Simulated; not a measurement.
The elements of this relaxed trial crystal are hidden behind letters.

```
lattice vectors (Å)
   4.8377    0.0000    0.0000
   0.0000    4.8377    0.0000
   0.0000    0.0000    5.5804
fractional positions
X 0.5000 0.5000 0.0000
X 0.0000 0.0000 0.0000
Z 0.0000 0.5000 0.5000
Z 0.5000 0.0000 0.5000
Q 0.5000 0.5000 0.5000
```

Method: DFT PBE, scalar-relativistic, plane waves, PAW. The final run on the 5-atom cell used 420 eV, a Γ-centred 6×6×6 mesh, 0.10 eV smearing and no spin polarisation.

```
Space group                              : P4/mmm (No. 123)
Conventional cell                        : a = 4.838 Å, c = 5.580 Å
Volume per atom                          : 26.12 Å³
Density                                  : 6.00 g/cm³
Formation energy                         : −1.07 eV/atom
Gap on the 6×6×6 mesh of the 5-atom cell : 0 eV (a metal)
```

Energies are uncorrected and count from the elements' standard states at the same level.

Question: X is a lanthanide, Z is a d-block element of period 5 and Q is a p-block element of period 2. Which elements are they?

Answer: X = La, Z = Y, Q = O, so the formula is La2Y2O. Density times volume gives a mean mass of 6.00 × 26.12/1.6605 = 94.4 u per atom, and this set has 94.3 u. Around La on its first site lie 2 O at 2.79 Å, 4 La at 3.42 Å and 8 Y at 3.69 Å; Y has 2 O at 2.42 Å, 4 Y at 3.42 Å and 8 La at 3.69 Å; O has 4 Y at 2.42 Å and 2 La at 2.79 Å; 1 more site not described. Other sets within the hints have nearly the same mass, so mass alone doesn't settle it; this one was computed.

The cell is a metal run without spin; a magnetic state may lie lower. A structure relaxed within its symmetry needn't be a true minimum. Another cell of the same search, in I4/mmm, lies 59 meV/atom lower, so this cell isn't the stable form at this level.

Timing: 3 of the runs behind this (PBE cell relaxation; inputs of 5 atoms) took 29 to 66 s of wall time each, on one thread of Arm Neoverse V2. Launch command: `dft run input.yaml --threads 1 --pin off --max-ram 2560MiB --backend cpu --events-out ev --progress --plain --runs-dir out`. The hosts were shared with other jobs. The program was a development build.
